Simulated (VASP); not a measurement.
## TePt: single point with PBE+U

TePt:

```xyz
2
Lattice="3.9549 0.0000 0.0000 -1.9774 3.4250 0.0000 0.0000 0.0000 3.8598" Properties=species:S:1:pos:R:3 pbc="T T T"
Pt    0.0000    0.0000    0.0000
Te    1.9774    1.1417    1.9299
```

Measurements of this composition are mostly on another form, of space group No. 166.

```
Program                : VASP 6.6.1
Task                   : single point
Functional             : PBE
Potentials or basis    : VASP PAW PBE potentials, release 64 (Pt, Te)
Cutoff                 : 520 eV
k mesh                 : 6 × 6 × 5
Occupations            : gaussian, width 0.05 eV
Spin                   : collinear spin, ferromagnetic start
Starting moments       : [0.5, 0.0] μB
Fixed moment           : 0 μB
Hubbard terms          : Pt d U = 7 eV
Further INCAR settings : ALGO = Fast; EDIFF = 1e-07
```

The pressure is -13.5 GPa and the net moment is 0.00 μB per cell. The valence electrons inside the program's atomic spheres are Pt 9.56; Te 3.15.

Stress tensor (GPa, compression positive):
```
-11.66   0.00   0.00
  0.00 -11.66   0.00
  0.00   0.00 -17.18
```

Eigenvalues of the final occupation matrices:
| site | spin | trace | eigenvalues |
| --- | --- | --- | --- |
| site 1 d | 1 | 4.49 | 0.84 0.84 0.93 0.93 0.96 |
| site 1 d | 2 | 4.49 | 0.84 0.84 0.93 0.93 0.96 |

Wall time 35 s on 1 thread of Intel(R) Xeon(R) Platinum 8488C (Sapphire Rapids), on a shared host, peak memory 0.19 GiB.

Caveat: the total moment is fixed, so each spin has its own Fermi level; the U is typed as a test and isn't derived for this compound. The state reached can hang on the start; a lower one may exist.
